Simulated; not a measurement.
**KCoF3: reading a single point**

```
Co F K
1.0
     4.22644    0.00000    0.00000
     0.00000    4.22644    0.00000
     0.00000    0.00000    4.22644
Co F K
1 3 1
Direct
  0.00000 0.00000 0.00000
  0.50000 0.00000 0.00000
  0.00000 0.50000 0.00000
  0.00000 0.00000 0.50000
  0.50000 0.50000 0.50000
```

The numbers come from plane-wave PAW DFT: PBE, with U_eff = 6.05 eV on Co d (all-electron-ortho-atomic projectors), spin-orbit coupling, 420 eV, 4×4×4 Γ-centred k points, fermi-dirac occupations (width 0.1 eV). Nothing was relaxed.

The state carries no moments; the state need not be the lowest.

(1) Give the Bader charges.

(2) What does the stress say?

(3) Is there a gap?

Origin: a known structure type with other elements, at an estimated volume, so it need not be a known compound. Caveats: started without moments under time reversal, so no moment could form; the Fermi level lies in a narrow band between gaps, which spin or distortion may split; the k mesh is coarse if the cell is a metal.

## Answers

(1) Bader charges in e: K +0.90, Co +1.36, F -0.75. In the mean Co gives up most and F takes most.

(2) The pressure is -7.3 GPa (compression positive), so with the atoms held at these fractions the cell would first shrink.

(3) It is a metal, with about 1.9 states/eV a cell as the mean within 0.25 eV of the Fermi level, mostly Co d (81 %) and F p (16 %).

Timing: the run behind this (5 atoms in its input) needed 71 s of wall time on 2 threads (processor not recorded). The program was a development build.
